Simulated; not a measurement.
# Br-79 nuclear quadrupole resonance in HPbBrO

Cell: a COD entry, ions relaxed with PBE at fixed cell.

```cif
data_HPbBrO
_symmetry_space_group_name_H-M 'Pnma'
_symmetry_Int_Tables_number 62
_cell_length_a 7.3905
_cell_length_b 4.0880
_cell_length_c 10.0209
_cell_angle_alpha 90.000
_cell_angle_beta 90.000
_cell_angle_gamma 90.000
loop_
_atom_site_label
_atom_site_type_symbol
_atom_site_symmetry_multiplicity
_atom_site_Wyckoff_symbol
_atom_site_fract_x
_atom_site_fract_y
_atom_site_fract_z
H H 4 c 0.2940 0.2500 0.3845
Pb Pb 4 c 0.1973 0.2500 0.0861
Br Br 4 c 0.0541 0.7500 0.3212
O O 4 c 0.3763 0.2500 0.4606
```

One atom of each set is listed.

Computed with an electronic-structure code: DFT, r2SCAN, plane waves and PAW, scalar-relativistic, 500 eV cutoff, Γ-centred 3×6×3 k-points, Fermi–Dirac smearing 0.02 eV.

Br-79: I = 3/2, Q = 308.7 mb (year-2017 value). Static lattice, zero field.

Q: At which frequencies do the Br-79 NQR lines lie?

A: For I = 3/2 there is one line, ν = (|C_Q|/2)(1 + η²/3)^½.

```
site  atoms  V_zz (10²¹ V/m²)  C_Q (MHz)     η  line frequencies (MHz)
  Br      4              4.24       31.6  0.39                    16.2
```

Q: And for ⁸¹Br (I = 3/2, Q = 257.9 mb) on Br?

A: C_Q scales with Q to 26.4 MHz, with lines at 13.6 MHz.

The largest force is 0.4 eV/Å, so the atoms aren't at the calculated equilibrium and relaxing them would move these values. Without spin–orbit coupling the gradients at and beside Pb can be off by some per cent, at some sites by more.

Run time: the run behind this (16 atoms in its input) took 29 s of wall time on one thread of Intel Xeon Platinum 8559C (Emerald Rapids). Launch command: `dft run input.yaml --threads 1 --pin off --max-ram 3072MiB --backend cpu --events-out ev --progress --plain --runs-dir out`. The host was shared, and the program was a development build.
